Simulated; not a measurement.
Is this structure of SnPt stable?

Atoms and cell were relaxed at zero pressure (8.0 % in volume from the start). The relaxed cell:

```xyz
4
Lattice="2.0635 3.5741 0.0000 -2.0635 3.5741 0.0000 0.0000 0.0000 5.4864" Properties=species:S:1:pos:R:3 pbc="T T T"
Pt    0.0000    0.0000    0.0000
Pt    0.0000    0.0000    2.7432
Sn    0.0000    2.3827    1.3716
Sn    0.0000    4.7655    4.1148
```

Space group P6_3/mmc (No. 194); conventional cell a = 4.127 Å, b = 4.127 Å, c = 5.486 Å, α = 90.00°, β = 90.00°, γ = 120.00°.

Computed with plane-wave PAW DFT: r2SCAN, 500 eV cutoff, 7×7×5 Γ-centred mesh, cold occupations of width 0.033 eV. Spin: none; no U, no spin-orbit coupling.

Problem. What is its formation energy?

Solution. -0.599 eV an atom at 0 K against the elements' lowest computed crystals and the free molecules of gases, with no empirical correction.

Problem. Is it stable against splitting into other phases?

Solution. Among the phases that we computed and relaxed alike, the lowest mixture with other formulas is 29 % SnPt$_{3}$ + 71 % Sn3Pt2 (shares of atoms). The cell lies 122 meV an atom below it, so this formula doesn't split. No lower structure of the same formula is in the table beyond the error of 20 meV, so it is stable at this level.

The start was: a known structure type with other elements put in, at an estimated volume. An invented cell need not be a known compound.

Caveats: differences under 20 meV an atom lie within the error of meshes and cutoff; no moments were allowed, so a magnetic state may lie lower; the relaxation keeps the start's symmetry, so a distorted cell may lie lower; no spin-orbit coupling, which can move compounds of heavy elements by tens of meV.

Timing: the run behind this (4 atoms in its input) needed 51 s on 2 threads (processor not recorded). The command was `dft run input.yaml --threads 2 --pin off --max-ram 2560MiB --backend cpu --events-out ev --progress --plain --runs-dir out`. The program was a development build.
